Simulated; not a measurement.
**Calculated core-electron binding energies for CaH₁₂Cl₂O₆**

Cell: a diffraction structure from the COD, its atoms then relaxed with PBE in this cell, repeated to a supercell; a hole's nearest image is 7.9 Å away.

Space group P321 (No. 150); a = 7.8760, c = 3.9540 Å, γ = 120.00°.

| site | Wyckoff | site symmetry | x | y | z |
| --- | --- | --- | --- | --- | --- |
| Ca1 | 1a | 32. | 0.0000 | 0.0000 | 0.0000 |
| H3 | 6g | 1 | 0.7654 | 0.1137 | 0.5182 |
| H15 | 6g | 1 | 0.4359 | 0.1003 | 0.0992 |
| Cl27 | 2d | 3.. | 0.6667 | 0.3333 | 0.4030 |
| O31 | 3f | .2. | 0.7852 | 0.0000 | 0.5000 |
| O37 | 3e | .2. | 0.3110 | 0.0000 | 0.0000 |

One atom of each set is listed; the run and its k-mesh use a cell of 42 atoms with edges of 7.88, 7.88, 7.91 Å.

The numbers come from a DFT calculation (PBE, plane waves and PAW, scalar-relativistic, 420 eV cutoff, Γ-centred 3×3×3 k-points, fixed occupations).

Each value is a total-energy difference between the cell with one core hole and the ground state (ΔSCF), counted from the top of the valence band. The valence electrons get no spin in the cell with the hole, so they can't polarise against the unpaired core electron; that puts absolute values high, by some tenths of an eV and in some cases by about 1 eV. The periodic images are corrected with the calculated ε∞ = 2.53, 2.53, 2.35.

**Question.** What binding energies does the calculation give for Ca 2p, Cl 2p, O 1s?

**Answer.** 

```
 line  atom                                     first shell  E_B (eV)  shift from the lowest of its kind (eV)  j = l + ½ / j = l − ½ (eV)
Ca 2p     1                              9 O at 2.45–2.60 Å     344.8                                       –               343.6 / 347.2
Cl 2p    27     6 H at 2.19–2.27 Å; also 6 O at 3.15–3.22 Å     196.6                                       –               196.0 / 197.7
 O 1s    31  2 H at 0.99 Å, angle 104°; also 2 Ca at 2.60 Å     530.5                                    0.50                           –
 O 1s    37  2 H at 0.98 Å, angle 107°; also 1 Ca at 2.45 Å     530.0                                    0.00                           –
```

For p, d and f shells E_B is the weighted mean of the two lines, whose splitting comes from the free atom's Dirac orbitals.

The program doubts some values: the potential far from the hole hasn't levelled off; the cell is too small to check the potential alignment. Shifts between sites are good to a few tenths of an eV; absolute PBE values can be off by an eV or more. Multiplets, satellites and widths aren't calculated.

Hardware: 1 thread of Arm Neoverse V1 (aarch64; 8 cores open to the job, memory cap 3.0 GiB, no GPU), a shared host with a load of 0.8 a core. Wall time 6.5 min, CPU time 6.5 min, peak memory 0.85 GiB.
